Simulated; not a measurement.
Level of theory: DFT PBE, scalar-relativistic, plane waves, PAW. All cells share a 420 eV cutoff and Γ-centred k meshes spaced about 0.3 Å⁻¹ or finer (0.25 for metals, 2π included). No spin polarisation.

All energies are static (0 K, no zero-point motion).

Compare these two cells of GaAgI₃, each relaxed at this level.

A.

```cif
data_structure
_symmetry_space_group_name_H-M 'I4mm'
_symmetry_Int_Tables_number 107
_cell_length_a 5.7580
_cell_length_b 5.7580
_cell_length_c 14.1897
_cell_angle_alpha 90.000
_cell_angle_beta 90.000
_cell_angle_gamma 90.000
_cell_volume 470.46
loop_
_atom_site_label
_atom_site_type_symbol
_atom_site_symmetry_multiplicity
_atom_site_Wyckoff_symbol
_atom_site_fract_x
_atom_site_fract_y
_atom_site_fract_z
_atom_site_occupancy
Ga1 Ga 2 a 0.00000 0.00000 0.19482 1
Ag1 Ag 2 a 0.50000 0.50000 0.30315 1
I1 I 4 b 0.50000 0.00000 0.24773 1
I2 I 2 a 0.00000 0.00000 0.00836 1
```

B.

```cif
data_structure
_symmetry_space_group_name_H-M 'P-31m'
_symmetry_Int_Tables_number 162
_cell_length_a 7.5324
_cell_length_b 7.5324
_cell_length_c 7.7957
_cell_angle_alpha 90.000
_cell_angle_beta 90.000
_cell_angle_gamma 120.000
_cell_volume 383.05
loop_
_atom_site_label
_atom_site_type_symbol
_atom_site_symmetry_multiplicity
_atom_site_Wyckoff_symbol
_atom_site_fract_x
_atom_site_fract_y
_atom_site_fract_z
_atom_site_occupancy
Ga1 Ga 2 d 0.33333 0.66667 0.50000 1
Ag1 Ag 2 e 0.00000 0.00000 0.69971 1
I1 I 6 k 0.36377 0.00000 0.73589 1
```

Question: Which would you expect to be lower, and how large is the difference?

Answer: B is lower, by 15 meV/atom. A has space group I4mm (No. 107), 47.0 Å³/atom and no gap on its mesh; B has space group P-31m (No. 162), 38.3 Å³/atom and no gap. Counting I atoms around Ag and Ga (those within 1.25 times the shortest such distance or 1.15 times the sum of covalent radii; a plus sign parts nearer from farther groups), A has Ga 1+4, Ag 5 and B has Ga 6, Ag 3. Both come from trial cells of a structure search.

For metals, differences of a few meV/atom aren't resolved. No dispersion correction is applied, so the spacing and binding between layers, chains or molecules are poorly described (P-31m), and this can change margins and order among such cells. Spin–orbit coupling, which can matter for I, is left out. In I4mm an odd number of electrons in the primitive cell allows no gap without spin; a larger cell or a magnetic state could open one. Cells relaxed within their symmetry can be saddle points.

Timing: of two of the runs behind this (PBE cell relaxation; inputs of 5 to 10 atoms), the shorter took 13 min of wall time and the longer 22 min, on one thread of Intel Xeon at 2.5 GHz (Skylake/Cascade Lake). Launch command: `dft run input.yaml --threads 1 --pin off --max-ram 2560MiB --backend cpu --events-out ev --progress --plain --runs-dir out`. The hosts were shared, and the program was a development build.
